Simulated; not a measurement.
**Polymorphs of Zn2SbO3**

These are results of DFT PBE, scalar-relativistic, plane waves, PAW, not measurements. All cells share a 420 eV cutoff and Γ-centred k meshes spaced at most about 0.3 Å⁻¹ (about 0.25 or finer for metals, 2π included). No spin polarisation.

Energies over the elements count from the elements' standard structures at the same level (O₂ as a molecule), with no fitted energy shifts.

These are static total energies at zero pressure. Only the structures computed here compete, so a lower one can exist. For metals, differences of a few meV/atom aren't resolved. No dispersion correction is applied, so the spacing and binding between layers, chains or molecules are poorly described (P-4m2), and this can change margins and order among such cells. These runs have no spin–orbit coupling, which can matter for Sb. In P-4m2, R-3m, P6/mmm at 12.5 Å³/atom, P6/mmm at 18.2 Å³/atom, Pmmm an odd number of electrons in the primitive cell allows no gap without spin; a larger cell or a magnetic state could open one.

Invented guesses were relaxed alike, and ends that match in structure were merged. ΔE counts from the first row. Coordination counts O atoms around Sb and Zn (those within 1.25 times the shortest such distance or 1.15 times the sum of covalent radii, 1.27 where that leaves under three; a plus sign parts nearer from farther groups; the shortest distance is added where it exceeds 1.18 times the sum of covalent radii). The ends were matched against large subsets of the Crystallography Open Database and the Materials Project, so a missing match doesn't prove that a structure is unreported.

| # | reached from | type and space group | atoms | Å³/atom | coordination | ΔE (meV/atom) | gap on mesh (eV) | in databases |
| --- | --- | --- | --- | --- | --- | --- | --- | --- |
| 1 | Hf2CuSb3 type (P-4m2) | P-4m2 (No. 115) | 6 | 14.4 | Zn 5, Sb 4 | 0 | 0.00 | no match |
| 2 | Zr2VNi3 type (R-3m) | R-3m (No. 166) | 6 | 13.6 | Zn 3 from 2.3 Å, Sb 6 | 7 | 0.00 | no match |
| 3 | DyB2Rh3 type (P6/mmm) | P6/mmm (No. 191) | 6 | 12.5 | Zn 6, Sb 12 from 3.1 Å | 187 | 0.00 | no match |
| 4 | random cell | P6/mmm (No. 191) | 6 | 18.2 | Zn 3, Sb 6 from 3.1 Å | 321 | 0.00 | no match |
| 5 | random cell | Pmmm (No. 47) | 6 | 17.9 | Zn 1, Sb 2+4 from 2.5 Å | 852 | 0.00 | no match |

The lowest: Space group P-4m2 (No. 115), tetragonal, a = 3.151 Å, c = 8.680 Å. Around Zn lie 1 O at 2.08 Å and 4 O at 2.23 Å; around Sb lie 4 O at 2.23 Å; around O on a site of symmetry -4m2 lie 4 Sb at 2.23 Å; O on a site of symmetry 2mm has 1 Zn at 2.08 Å and 4 Zn at 2.23 Å. Its energy over the elements is −0.73 eV/atom. It lies below the elements, which doesn't yet make it stable against other compounds or structures. An observed structure of this formula, if there is one, may be missing.

```yaml
crystal:
  lattice:
    - [3.15070, 0.00000, 0.00000]
    - [0.00000, 3.15070, 0.00000]
    - [0.00000, 0.00000, 8.68042]
  atoms:
    - { symbol: Zn, position: [0.00000, 0.50000, 0.61653] }
    - { symbol: Zn, position: [0.50000, 0.00000, 0.38347] }
    - { symbol: Sb, position: [0.00000, 0.00000, 0.00000] }
    - { symbol: O, position: [0.50000, 0.50000, 0.00000] }
    - { symbol: O, position: [0.00000, 0.50000, 0.37674] }
    - { symbol: O, position: [0.50000, 0.00000, 0.62326] }
```

The second: Space group R-3m (No. 166), trigonal, a = 5.942 Å, c = 7.978 Å. Zn has 3 O at 2.29 Å, 1 Zn at 2.30 Å and 1 Sb at 2.84 Å; Sb is surrounded by 6 O at 2.17 Å and 2 Zn at 2.84 Å; O is surrounded by 2 Sb at 2.17 Å and 2 Zn at 2.29 Å. Counting O atoms around Sb and Zn, the first has Zn 5, Sb 4 and the second has Zn 3 from 2.3 Å, Sb 6. Cells relaxed within their symmetry can be saddle points.

```cif
data_structure
_symmetry_space_group_name_H-M 'R-3m:H'
_symmetry_Int_Tables_number 166
_cell_length_a 5.9421
_cell_length_b 5.9421
_cell_length_c 7.9784
_cell_angle_alpha 90.000
_cell_angle_beta 90.000
_cell_angle_gamma 120.000
_cell_volume 243.96
loop_
_atom_site_label
_atom_site_type_symbol
_atom_site_symmetry_multiplicity
_atom_site_Wyckoff_symbol
_atom_site_fract_x
_atom_site_fract_y
_atom_site_fract_z
_atom_site_occupancy
Zn1 Zn 6 c 0.33333 0.66667 0.31063 1
Sb1 Sb 3 a 0.00000 0.00000 0.00000 1
O1 O 9 d 0.83333 0.16667 0.16667 1
```

Some types were kept out of the candidates beforehand, so the set may lack a known form.
